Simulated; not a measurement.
**ZnS: gaps at several levels of theory**

Aim: the gap, band edges and levels at named points of ZnS.

Program: the unnamed code. Level of theory: DFT PBEsol, scalar-relativistic, plane waves, PAW, unless a step's input says otherwise. These are calculated values, not measurements.

That is the level of the relaxation; later steps name their own.

1 further run of the same task is left out (set aside as unsound or not needed).

**Measured values to compare with.**

A printed reference work, monograph reports, for a bulk crystal of ZnS at 4 K: band gap 3.911 eV (direct).

How close the calculation comes is told below.

## 1. The structure to begin with

Symmetry: P6_3mc, No. 186, hexagonal system. The conventional cell has a = 3.782 Å, b = 3.782 Å, c = 6.208 Å, α = 90.00°, β = 90.00°, γ = 120.00°. Around Zn (site symmetry 3m) lie 4 S at 2.32 Å. S (site symmetry 3m) has 4 Zn at 2.32 Å as nearest neighbours.

As a file:

```cif
data_structure
_symmetry_space_group_name_H-M 'P6_3mc'
_symmetry_Int_Tables_number 186
_cell_length_a 3.7819
_cell_length_b 3.7819
_cell_length_c 6.2081
_cell_angle_alpha 90.000
_cell_angle_beta 90.000
_cell_angle_gamma 120.000
_cell_volume 76.90
loop_
_atom_site_label
_atom_site_type_symbol
_atom_site_symmetry_multiplicity
_atom_site_Wyckoff_symbol
_atom_site_fract_x
_atom_site_fract_y
_atom_site_fract_z
_atom_site_occupancy
Zn1 Zn 2 b 0.33333 0.66667 0.00049 1
S1 S 2 b 0.33333 0.66667 0.37451 1
```

This cell was relaxed beforehand with the same method: volume 19.22 Å³/atom, gap on the mesh 2.15 eV.

## 2. Band edges over the whole zone

File input.yaml:

```yaml
crystal:
  lattice:
    - [3.7818726708, 0.0, 0.0]
    - [-1.8909363354, 3.2751978068, 0.0]
    - [0.0, 0.0, 6.2080862136]
  atoms:
    - { symbol: Zn, position: [0.3333333333, 0.6666666667, 0.0004882069] }
    - { symbol: Zn, position: [0.6666666667, 0.3333333333, 0.5004882069] }
    - { symbol: S, position: [0.3333333333, 0.6666666667, 0.3745117931] }
    - { symbol: S, position: [0.6666666667, 0.3333333333, 0.8745117931] }
basis:
  ecutwfc: 420
kpoints:
  mp_grid: { grid: [9, 9, 6] }
  band_path: { path: [VBM, CBM], npoints: 2 }
hamiltonian:
  xc: pbesol
scf:
  occupations: { method: gaussian, width: 0.02 }
output:
  forces: true
  stress: true
  eigenvalues: true
```

Run with:

```bash
dft run input.yaml --threads 2 --pin off --max-ram 5120MiB --backend cpu --events-out ev --progress --plain --runs-dir out
```

What it wrote, shortened:

```text
Warning: RAYON_NUM_THREADS=2 ignored (pool sized by the plan → 2); use --threads N
[...]
Pseudopotentials: kind: paw
Pseudopotential: Zn, paw, valence charge 12, recommended cutoff 420 eV (normal), Zn.paw
Pseudopotential: S, paw, valence charge 6, recommended cutoff 420 eV (normal), S.paw
Functional definition: PBEsol
[...]
Crystal: 4 atoms, lattice volume = 76.896 Å³
Basis set: ecut = 420 eV, 1521 PW (Γ), exchange–correlation on 54×54×90 points (8 copies of the dense FFT grid, shifted against one another)
Bands: 22, of which v1, the nominal top of the filled ones, is band 18 counted from 1 (17 counted from 0)
Symmetry: 12 space group operations
Space group: P63mc (ITA 186), of the structure as read, at distance tolerance 4.3e-5 Å
k-points: 48 of 486 (time reversal used)
[...]
SCF iter   1: F=—  HF=-8334.878471 eV  |F-HF|=—  |Δ(HF+E_count)|=         —  Δρ=5.42e-3  dr2=2.56e-2  ethr=1.77e-3  ⟨swp⟩=6.1  Hψ=5182  notcnv=0
[...]
SCF iter   7: F=-8334.870599 eV  HF=-8334.870599 eV  |F-HF|=6.01e-8  |Δ(HF+E_count)|=   9.66e-7  Δρ=6.85e-6  dr2=4.40e-8  ethr=2.78e-10  ⟨swp⟩=3.1  Hψ=4661  notcnv=0
[...]
NSCF: frozen V_eff on 28 k-points
NSCF: frozen V_eff on 28 k-points
NSCF: frozen V_eff on 17 k-points
NSCF: frozen V_eff on 3 k-points
NSCF: frozen V_eff on 3 k-points
NSCF: frozen V_eff on 3 k-points
NSCF: frozen V_eff on 3 k-points
NSCF: frozen V_eff on 3 k-points
NSCF: frozen V_eff on 3 k-points
SCF converged after 7 iterations
Free energy (F): -8334.870599 eV
[...]
E sigma→0 (E₀):  -8334.870599 eV
Fermi energy:    7.125638 eV
[...]
--- Forces (eV/Å), atoms counted from 1 ---
  atom   1  Zn    -0.00000000    -0.00000000    -0.00468906
  atom   2  Zn     0.00000000     0.00000000    -0.00468906
  atom   3  S      0.00000000    -0.00000000     0.00469847
  atom   4  S      0.00000000     0.00000000     0.00469847
[...]
--- Stress (GPa, compression-positive) ---
       -0.003379       0.000000       0.000000
        0.000000      -0.003379       0.000000
        0.000000       0.000000       0.018573
  P = ⅓ Tr σ = 0.0039 GPa (0.039 kbar)
--- Band table (eV; the first three rows and the last of 48) ---
  k-point 0: bands = ["-7.3191", "-6.3218", "-0.4432", "-0.4256", "-0.4256", "-0.3395", "-0.3395", "0.0412", "0.0412", "0.1246", "0.1246", "0.2672", "0.4964", "5.1108", "5.1108", "5.9575", "6.0484", "6.0484", "8.2027", "9.0698", "12.2214", "12.2214"]
[...]
```

Run time: 17 s. Hardware: 2 threads of Intel Xeon at 2.10GHz (Emerald Rapids), shared host; peak memory 0.38 GiB.

## 3. The run at PBEsol on the hybrid's mesh

input.yaml: that of step 2 with these lines changed.

```diff
@@ -13,4 +13,12 @@
 kpoints:
-  mp_grid: { grid: [9, 9, 6] }
-  band_path: { path: [VBM, CBM], npoints: 2 }
+  mp_grid: { grid: [6, 6, 4] }
+  band_path:
+    path:
+      - [0.0, 0.0, 0.0]
+      - [0.5, 0.0, 0.0]
+      - [0.3333333333, 0.3333333333, 0.0]
+      - [0.0, 0.0, 0.5]
+      - [0.5, 0.0, 0.5]
+      - [0.3333333333, 0.3333333333, 0.5]
+    npoints: 1
 hamiltonian:
@@ -19,2 +27,3 @@
   occupations: { method: gaussian, width: 0.02 }
+  n_extra_bands: 5
 output:
```

Run with:

```bash
dft run input.yaml --threads 2 --pin off --max-ram 5120MiB --backend cpu --events-out ev --progress --plain --runs-dir out
```

What it wrote:

```text
Warning: RAYON_NUM_THREADS=2 ignored (pool sized by the plan → 2); use --threads N
scf.n_extra_bands = 5 over 18 filled bands (N_el = 36.0): the run solves 23 bands
Engine: dft, x86_64-unknown-linux-gnu
[... 4 set-up lines as earlier in the session ...]
  exchange = pbesol_x
  correlation = pbesol_c
Crystal: 4 atoms, lattice volume = 76.896 Å³
Basis set: ecut = 420 eV, 1521 PW (Γ), exchange–correlation on 54×54×90 points (8 copies of the dense FFT grid, shifted against one another)
Bands: 23, of which v1, the nominal top of the filled ones, is band 18 counted from 1 (17 counted from 0)
[... 2 set-up lines as earlier in the session ...]
k-points: 21 of 144 (time reversal used)
Non-local potential: Zn, projectors of the file, l = 0: 2, l = 1: 2, l = 2: 3, l = 3: 1
Non-local potential: S, projectors of the file, l = 0: 2, l = 1: 2, l = 2: 2
PAW form: soft (Blöchl's): semilocal exchange-correlation on the pseudo side does not see the compensation charge
PAW frozen core: Zn, regenerated for the run's functional, and the local potential with it (the file was generated under x = pbe(κ = 0.804, μ = 0.2195149727645171), c = pbe(β = 0.06672455060314922))
PAW frozen core: S, regenerated for the run's functional, and the local potential with it (the file was generated under x = pbe(κ = 0.804, μ = 0.2195149727645171), c = pbe(β = 0.06672455060314922))
PAW one-centre angular grid: Zn, 590 points (default); XC on 64 Gauss nodes
PAW one-centre angular grid: S, 110 points (default); XC on 64 Gauss nodes
Initial density: superposition of atomic densities (neutral atoms: chi_scale 0, normalization atom), corrected by the library's trained network
Initial wavefunctions: pseudopotential atomic-orbital guess
Functional: x = pbesol(κ = 0.804, μ = 0.12345679012345678), c = pbesol(β = 0.046)
SCF iter   1: F=—  HF=-8334.874628 eV  |F-HF|=—  |Δ(HF+E_count)|=         —  Δρ=5.33e-3  dr2=2.46e-2  ethr=1.77e-3  ⟨swp⟩=6.5  Hψ=2446  notcnv=0
preconditioner: auto → Resta (q_TF=auto, 2.404 Å⁻¹)  ε∞=6.3  [insulator: Δε(μ)=2.104 eV  Ē_g=11.063 eV  σ=0.020 eV  W_gap=1.00  n_scr=22 (ndim 8)  ℏωp=25.4 eV  f_vac=0.036  D(μ)=0.00/eV (n_scr^D=0)  ε∞_Penn≈6.3]
SCF iter   2: F=—  HF=-8334.868318 eV  |F-HF|=—  |Δ(HF+E_count)|=   6.31e-3  Δρ=2.00e-3  dr2=5.21e-3  ethr=6.82e-5  ⟨swp⟩=2.6  Hψ=1051  notcnv=0  defer=21
SCF iter   3: F=—  HF=-8334.867361 eV  |F-HF|=—  |Δ(HF+E_count)|=   9.57e-4  Δρ=1.52e-3  dr2=1.18e-3  ethr=1.45e-5  ⟨swp⟩=2.0  Hψ=897  notcnv=0  defer=21
SCF iter   4: F=—  HF=-8334.866892 eV  |F-HF|=—  |Δ(HF+E_count)|=   4.69e-4  Δρ=3.78e-4  dr2=1.06e-4  ethr=3.27e-6  ⟨swp⟩=2.0  Hψ=837  notcnv=0  defer=21
SCF iter   5: F=—  HF=-8334.866940 eV  |F-HF|=—  |Δ(HF+E_count)|=   4.74e-5  Δρ=8.88e-5  dr2=9.81e-6  ethr=2.94e-7  ⟨swp⟩=2.9  Hψ=849  notcnv=0  defer=21
SCF iter   6: F=—  HF=-8334.866917 eV  |F-HF|=—  |Δ(HF+E_count)|=   2.23e-5  Δρ=4.14e-5  dr2=1.06e-6  ethr=2.72e-8  ⟨swp⟩=2.0  Hψ=840  notcnv=0  defer=21
SCF iter   7: F=-8334.866918 eV  HF=-8334.866918 eV  |F-HF|=6.14e-8  |Δ(HF+E_count)|=   1.01e-6  Δρ=6.80e-6  dr2=4.93e-8  ethr=2.78e-10  ⟨swp⟩=6.6  Hψ=2398  notcnv=0
SCF 1 converged in 7 iterations: F = -8334.866918 eV  dr2 = 4.93e-8
NSCF: frozen V_eff on 6 k-points
SCF converged after 7 iterations
Free energy (F): -8334.866918 eV
Harris-Foulkes:  -8334.866918 eV  (|F-HF|=6.14e-8)
Internal energy: -8334.866918 eV  (E = F + TS)
E sigma→0 (E₀):  -8334.866918 eV
Fermi energy:    7.126874 eV
--- Per-component energies (eV) ---
  E_band       = 14.419465
  E_kinetic    = 477.361926
  E_local      = -4055.627356  (includes V_loc(G=0)·N_el)
  E_nonlocal   = 1287.800857
  E_hartree    = 1693.788127
  E_xc         = -464.264480
  E_vxc        = -280.679769  (∫ρ·V_xc dr)
  E_paw        = -4750.141031  (= ΣΔE_a)
  E_vpaw       = -802.019276  (= ΣTr[D̂ρ^β])
  E_aug_tail   = -0.000740  (compensation charges beyond the density's cutoff)
  E_ewald      = -2525.502831
  E_core_change = 1.718608  (= ΣΔE_core)
  E_smearing   = -0.000000  (= −TS)
  E_closure    = 0.000000  (closes the sum)
  Σ components = -8334.866918   (vs F -8334.866918, Δ=0.00e0)
--- Forces (eV/Å), atoms counted from 1 ---
  atom   1  Zn     0.00000000    -0.00000000    -0.00334971
  atom   2  Zn     0.00000000     0.00000000    -0.00334971
  atom   3  S      0.00000000    -0.00000000     0.00335817
  atom   4  S     -0.00000000     0.00000000     0.00335817
  max |Σ_I F_I| component: 1.69e-5 eV/Å
--- Stress (GPa, compression-positive) ---
        0.025613       0.000000       0.000000
        0.000000       0.025613      -0.000000
        0.000000      -0.000000      -0.000002
  P = ⅓ Tr σ = 0.0171 GPa (0.171 kbar)
--- Band table (eV; the first three rows and the last of 21) ---
  k-point 0: bands = ["-7.3176", "-6.3201", "-0.4430", "-0.4253", "-0.4253", "-0.3392", "-0.3392", "0.0414", "0.0414", "0.1247", "0.1247", "0.2674", "0.4972", "5.1122", "5.1122", "5.9588", "6.0500", "6.0500", "8.2036", "9.0703", "12.2219", "12.2219", "12.4689"]
  k-point 1: bands = ["-7.1925", "-6.4919", "-0.4534", "-0.4167", "-0.4167", "-0.3561", "-0.3561", "-0.2277", "0.0568", "0.0568", "0.1159", "0.1159", "1.5172", "4.8204", "5.2388", "5.2388", "5.9004", "5.9004", "9.1234", "9.2249", "12.1660", "12.3174", "12.3174"]
  k-point 2: bands = ["-6.8650", "-6.8650", "-0.4317", "-0.4317", "-0.3906", "-0.3906", "-0.3906", "-0.3906", "0.0895", "0.0895", "0.0895", "0.0895", "3.0793", "3.0793", "5.5582", "5.5582", "5.5582", "5.5582", "9.5483", "9.5483", "12.6814", "12.6814", "12.6814"]
  k-point 20: bands = ["-6.0544", "-6.0544", "-0.3100", "-0.3100", "-0.2642", "-0.2642", "-0.0400", "-0.0400", "0.0413", "0.0413", "0.4378", "0.4378", "1.1446", "1.1446", "2.8472", "2.8472", "4.6257", "4.6257", "10.4493", "10.4493", "12.2078", "12.2078", "13.3849"]
```

It took 5.3 s on 2 threads of Intel Xeon at 2.10GHz (Emerald Rapids), shared host; peak memory 0.35 GiB.

Levels at named points, in eV from the top of the last band filled by count:

```
point  band 16  band 17  band 18  band 19  band 20  band 21
    Γ    -0.09     0.00     0.00     2.15     3.02     6.17
    M    -2.35    -1.79    -0.93     3.51     4.19     4.95
    K    -2.45    -2.45    -2.19     4.02     5.93     5.93
    A    -0.49    -0.49    -0.49     3.50     3.50     6.63
    L    -1.72    -1.69    -1.69     3.40     3.40     5.08
    H    -3.20    -1.42    -1.42     4.40     4.40     6.16
```

## 4. Levels with HSE06

input.yaml: that of step 3 with these lines changed.

```diff
@@ -24,9 +24,7 @@
 hamiltonian:
-  xc: pbesol
+  xc: hse06
 scf:
-  occupations: { method: gaussian, width: 0.02 }
+  occupations: { method: fixed }
   n_extra_bands: 5
 output:
-  forces: true
-  stress: true
   eigenvalues: true
```

Run with:

```bash
dft run input.yaml --threads 2 --pin off --max-ram 5120MiB --backend cpu --events-out ev --progress --plain --runs-dir out
```

What it wrote:

```text
Warning: RAYON_NUM_THREADS=2 ignored (pool sized by the plan → 2); use --threads N
scf.n_extra_bands = 5 over 18 filled bands (N_el = 36.0): the run solves 23 bands
[... 4 set-up lines as earlier in the session ...]
Functional definition: HSE06
  parameter a = 0.25
  parameter omega = 0.11/bohr
  exchange = pbe_x - a*pbe_x_sr(omega) + a*exact_x_sr(omega)
  correlation = pbe_c
davidson cushion auto → on  (no smearing: the cushion is to keep the highest requested band from converging to the state above it; pin scf.eigensolver.cushion to override)
Crystal: 4 atoms, lattice volume = 76.896 Å³
Basis set: ecut = 420 eV, 1521 PW (Γ)
Bands: 23, of which v1, the nominal top of the filled ones, is band 18 counted from 1 (17 counted from 0)
[... 2 set-up lines as earlier in the session ...]
k-points: 21 of 144 (time reversal used)
[... 9 set-up lines as earlier in the session ...]
Functional: x = pbe(κ = 0.804, μ = 0.2195149727645171), c = pbe(β = 0.06672455060314922), warm-up for x = pbe(κ = 0.804, μ = 0.2195149727645171) + 0.25 (exact − pbe) at short range (hse, ω = 0.20786987370883472 Å⁻¹), c = pbe(β = 0.06672455060314922); HSE06 as pw.x's `hse` composes it (authors' and Libxc's form: `xc: wpbeh`)
SCF iter   1: F=—  HF=-8445.410586 eV  |F-HF|=—  |Δ(HF+E_count)|=         —  Δρ=1.60e-3  dr2=1.69e-3  ethr=1.77e-3  ⟨swp⟩=9.8  Hψ=2646  notcnv=0
preconditioner: auto → none  [insulator: Δε(μ)=2.296 eV  Ē_g=11.204 eV  n_scr=22 (ndim 8)  ℏωp=25.4 eV  f_vac=0.036]
SCF iter   2: F=—  HF=-8445.411401 eV  |F-HF|=—  |Δ(HF+E_count)|=   8.14e-4  Δρ=1.28e-3  dr2=7.40e-4  ethr=4.71e-6  ⟨swp⟩=4.2  Hψ=1980  notcnv=0  defer=2
iter 3 solved again at ethr=4.72e-8 eV; its pass at ethr=2.06e-6 eV (dr2=1.70e-5 eV) is discarded
SCF iter   3: F=-8445.411185 eV  HF=-8445.411107 eV  |F-HF|=7.80e-5  |Δ(HF+E_count)|=   2.94e-4  Δρ=2.07e-4  dr2=1.82e-5  ethr=4.72e-8  ⟨swp⟩=3.4  Hψ=2602  notcnv=0  defer=1
SCF 1 stopped early in 3 iterations: F = -8445.411185 eV  dr2 = 1.82e-5
Initial density: handed on by an earlier stage of this run
Initial wavefunctions: those handed on with the density
Functional: x = pbe(κ = 0.804, μ = 0.2195149727645171) + 0.25 (exact − pbe) at short range (hse, ω = 0.20786987370883472 Å⁻¹), c = pbe(β = 0.06672455060314922); HSE06 as pw.x's `hse` composes it (authors' and Libxc's form: `xc: wpbeh`)
Exchange kernel: α = 0.2500, screened, ω = 0.2079 Å⁻¹, Wigner–Seitz truncation, v(0) = 1046.5663 eV·Å³, q-mesh 6×6×4, nearest image of the exchange supercell L = 22.69 Å, pair-density grid 18×18×30, without the augmentation charges, whose exchange is taken in its separable form by FFT convolution over the k-point mesh (sized by the pseudopotential files, 24×24×45 at the most), smooth part of the exact exchange by density-matrix convolution
Frozen-core exchange: fock
SCF iter   1: F=—  HF=-8446.821385 eV  |F-HF|=—  |Δ(HF+E_count)|=         —  Δρ=2.21e-2  dr2=1.97e-1  ethr=5.05e-7  ⟨swp⟩=8.5  Hψ=3412  notcnv=0
preconditioner: auto → none  [insulator: Δε(μ)=3.505 eV  Ē_g=13.774 eV  n_scr=22 (ndim 8)  ℏωp=25.4 eV  f_vac=0.036]
SCF iter   2: F=—  HF=-8446.766862 eV  |F-HF|=—  |Δ(HF+E_count)|=   5.45e-2  Δρ=3.59e-3  dr2=1.34e-2  ethr=5.05e-7  ⟨swp⟩=6.0  Hψ=2564  notcnv=0
SCF iter   3: F=—  HF=-8446.753515 eV  |F-HF|=—  |Δ(HF+E_count)|=   1.33e-2  Δρ=3.28e-3  dr2=5.63e-3  ethr=5.05e-7  ⟨swp⟩=5.0  Hψ=2242  notcnv=0
SCF iter   4: F=—  HF=-8446.753279 eV  |F-HF|=—  |Δ(HF+E_count)|=   2.35e-4  Δρ=5.24e-4  dr2=2.48e-3  ethr=5.05e-7  ⟨swp⟩=4.0  Hψ=1752  notcnv=0
SCF iter   5: F=—  HF=-8446.773630 eV  |F-HF|=—  |Δ(HF+E_count)|=   2.04e-2  Δρ=2.14e-3  dr2=1.80e-3  ethr=3.84e-7  ⟨swp⟩=5.2  Hψ=2214  notcnv=0
SCF iter   6: F=—  HF=-8446.772959 eV  |F-HF|=—  |Δ(HF+E_count)|=   6.71e-4  Δρ=1.32e-4  dr2=5.18e-5  ethr=3.84e-7  ⟨swp⟩=4.0  Hψ=1787  notcnv=0
SCF iter   7: F=—  HF=-8446.773265 eV  |F-HF|=—  |Δ(HF+E_count)|=   3.06e-4  Δρ=2.70e-4  dr2=3.32e-5  ethr=2.11e-8  ⟨swp⟩=5.1  Hψ=1949  notcnv=0
SCF iter   8: F=-8446.773253 eV  HF=-8446.773254 eV  |F-HF|=5.11e-8  |Δ(HF+E_count)|=   1.15e-5  Δρ=1.42e-5  dr2=1.59e-6  ethr=2.11e-8  ⟨swp⟩=4.0  Hψ=1728  notcnv=0
SCF 2 stopped early in 8 iterations: F = -8446.773253 eV  dr2 = 1.59e-6
hybrid outer 1: dexx = +2.140e-2 eV, tail = 7.66e-5 eV
Exchange kernel: α = 0.2500, screened, ω = 0.2079 Å⁻¹, Wigner–Seitz truncation, v(0) = 1046.5663 eV·Å³, q-mesh 6×6×4, nearest image of the exchange supercell L = 22.69 Å, pair-density grid 18×18×30, without the augmentation charges, whose exchange is taken in its separable form by FFT convolution over the k-point mesh (sized by the pseudopotential files, 24×24×45 at the most), smooth part of the exact exchange by density-matrix convolution
Frozen-core exchange: fock
SCF iter   1: F=—  HF=-8446.772089 eV  |F-HF|=—  |Δ(HF+E_count)|=         —  Δρ=1.04e-4  dr2=5.77e-6  ethr=1.06e-6  ⟨swp⟩=2.8  Hψ=1102  notcnv=0
preconditioner: auto → none  [insulator: Δε(μ)=3.530 eV  Ē_g=13.492 eV  n_scr=22 (ndim 8)  ℏωp=25.4 eV  f_vac=0.038]
iter 2 solved again at ethr=1.34e-10 eV; its pass at ethr=1.32e-8 eV (dr2=4.84e-8 eV) is discarded
SCF iter   2: F=—  HF=-8446.772088 eV  |F-HF|=—  |Δ(HF+E_count)|=   5.50e-7  Δρ=1.29e-5  dr2=7.10e-7  ethr=1.34e-10  ⟨swp⟩=3.0  Hψ=2838  notcnv=0
SCF iter   3: F=—  HF=-8446.772093 eV  |F-HF|=—  |Δ(HF+E_count)|=   4.40e-6  Δρ=1.94e-5  dr2=1.79e-7  ethr=1.33e-10  ⟨swp⟩=5.0  Hψ=2050  notcnv=0
SCF iter   4: F=-8446.772093 eV  HF=-8446.772093 eV  |F-HF|=2.31e-9  |Δ(HF+E_count)|=   8.01e-8  Δρ=1.97e-6  dr2=3.16e-8  ethr=1.33e-10  ⟨swp⟩=4.0  Hψ=1722  notcnv=0
SCF 3 converged in 4 iterations: F = -8446.772093 eV  dr2 = 3.16e-8
hybrid outer 2: dexx = +2.150e-6 eV, tail = 9.22e-8 eV, Δε = 3.40e-3 eV (about 1.32e-4 eV left of the loop's levels)
the search or the solves at the SCF's close seem to have found levels that the self-consistency loop had missed (the run counts 2). By its estimate they hold under 1e-12 electrons; where the run keeps them, the occupations were computed again with them
NSCF: frozen V_eff on 6 k-points
hybrid SCF converged: 2 outer / 12 inner (+3 warm-up), last move |dexx| = 2.15e-6 eV, tail = 9.22e-8 eV
Stability not checked: this state was not tested for a lower state beside it, because the functional holds exact exchange (a hybrid, or Hartree-Fock), whose exchange loop this test does not read (fock_operator; see scf.lower_state_search)
Free energy (F): -8446.772090 eV
Frozen-core exchange: fock
Harris-Foulkes:  -8446.772090 eV  (|F-HF|=2.31e-9)
Internal energy: -8446.772090 eV  (E = F + TS)
E sigma→0 (E₀):  -8446.772090 eV
Fermi energy:    5.413266 eV
--- Per-component energies (eV) ---
  E_band       = -45.130239
  E_kinetic    = 477.123816
  E_local      = -4074.407294  (includes V_loc(G=0)·N_el)
  E_nonlocal   = 1294.286876
  E_hartree    = 1715.332921
  E_xc         = -373.968935
  E_vxc        = -224.380012  (∫ρ·V_xc dr)
  E_exx        = -106.563989  (= α·E_x^exact, valence–valence)
  E_paw        = -4854.166541  (= ΣΔE_a)
  E_vpaw       = -735.291517  (= ΣTr[D̂ρ^β])
  E_aug_tail   = -0.000749  (compensation charges beyond the density's cutoff)
  E_ewald      = -2525.502831
  E_core_change = 1.094637  (= ΣΔE_core)
  E_smearing   = -0.000000  (= −TS)
  E_closure    = -0.000000  (closes the sum)
  Σ components = -8446.772090   (vs F -8446.772090, Δ=0.00e0)
--- Band table (eV; the first three rows and the last of 21) ---
  k-point 0: bands = ["-9.1244", "-8.0843", "-2.5937", "-2.5775", "-2.5775", "-2.4960", "-2.4960", "-2.1650", "-2.1650", "-2.0930", "-2.0930", "-1.8838", "-0.4049", "4.4293", "4.4293", "5.3214", "5.4133", "5.4133", "8.9442", "9.8011", "12.9963", "12.9963", "13.2575"]
  k-point 1: bands = ["-8.9916", "-8.2597", "-2.5819", "-2.5689", "-2.5689", "-2.5114", "-2.5114", "-2.2154", "-2.1519", "-2.1519", "-2.1009", "-2.1009", "0.4918", "4.1838", "4.5627", "4.5627", "5.2571", "5.2571", "9.8362", "9.9680", "12.9407", "13.0848", "13.0848"]
  k-point 2: bands = ["-8.6466", "-8.6466", "-2.5435", "-2.5435", "-2.5435", "-2.5435", "-2.4959", "-2.4959", "-2.1238", "-2.1238", "-2.1238", "-2.1238", "2.2467", "2.2467", "4.8986", "4.8986", "4.8986", "4.8986", "10.3127", "10.3127", "13.4553", "13.4553", "13.4553"]
  k-point 20: bands = ["-7.8112", "-7.8112", "-2.4254", "-2.4254", "-2.4065", "-2.4065", "-2.1940", "-2.1940", "-2.1655", "-2.1655", "-1.7283", "-1.7283", "0.2117", "0.2117", "2.0292", "2.0292", "3.9336", "3.9336", "11.1836", "11.1836", "12.8646", "12.8646", "14.3179"]
```

It took 3.8 min on 2 threads of Intel Xeon at 2.10GHz (Emerald Rapids), shared host; peak memory 2 GiB.

Levels at named points, in eV from the top of the last band filled by count:

```
point  band 16  band 17  band 18  band 19  band 20  band 21
    Γ    -0.09     0.00     0.00     3.53     4.39     7.58
    M    -2.45    -1.86    -0.97     4.77     5.60     6.15
    K    -2.57    -2.57    -2.33     5.20     7.50     7.50
    A    -0.51    -0.51    -0.51     4.90     4.90     8.04
    L    -1.79    -1.77    -1.77     4.68     4.68     6.40
    H    -3.38    -1.48    -1.48     5.77     5.77     7.45
```

## 5. The ladder

```
                      level  k mesh  gap (eV)  least direct gap (eV)  top at  bottom at  CPU time (s)
PBEsol on the hybrid's mesh   6×6×4      2.15                   2.15       Γ          Γ           8.9
                      HSE06   6×6×4      3.53                   3.53       Γ          Γ           390
```

Gaps are by band count over the mesh and the named points; a gap of 0 means that the bands overlap or touch.

## 6. Outcome

| quantity | value |
| --- | --- |
| gap, HSE06 | 3.53 eV, direct |

What this shows: At HSE06 the gap is 3.53 eV, from Γ to Γ. Measured gap of ZnS: 3.911 eV (direct; 4 K; a printed reference work, monograph). This calculation gives 3.53 eV (-0.38 eV). That is HSE06, the nearest rung, at the geometry relaxed with PBEsol, without temperature or excitons.
